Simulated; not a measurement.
Cd4Te3Se (P-43m) at 3 levels of theory

One geometry, relaxed with PBE; plane waves with PAW potentials, scalar-relativistic. No spin polarisation. Gaps are the least over mesh and band path; pressure is positive in compression.

```yaml
crystal:
  lattice:
    - [6.51514, 0.00000, 0.00000]
    - [0.00000, 6.51514, 0.00000]
    - [0.00000, 0.00000, 6.51514]
  atoms:
    - { symbol: Cd, position: [0.25871, 0.74129, 0.25871] }
    - { symbol: Cd, position: [0.25871, 0.25871, 0.74129] }
    - { symbol: Cd, position: [0.74129, 0.74129, 0.74129] }
    - { symbol: Cd, position: [0.74129, 0.25871, 0.25871] }
    - { symbol: Te, position: [0.50000, 0.00000, 0.00000] }
    - { symbol: Te, position: [0.00000, 0.00000, 0.50000] }
    - { symbol: Te, position: [0.00000, 0.50000, 0.00000] }
    - { symbol: Se, position: [0.50000, 0.50000, 0.50000] }
```

```
 level  cutoff (eV)  k mesh  gap (eV)  pressure (GPa)
   PBE          420   6×6×6      0.48             0.0
r2SCAN          500   6×6×6      0.95            -1.2
   LDA          420   6×6×6      0.22            -3.7
```

Spin-orbit coupling matters for the bands of heavy elements and is left out.

The structure comes from a generated guess; another structure or a mixture of phases may lie lower.

Wall time of the runs with 8 atoms in the input, where recorded: PBE cell relaxation, 11 s; PBE single point, 38 s; LDA single point, 39 s; r2SCAN single point, 53 s. They ran on 4 threads of Intel Xeon 6975P-C (Granite Rapids). This isn't a like-for-like benchmark. The hosts were shared, so the times are rough. The program was a development build.
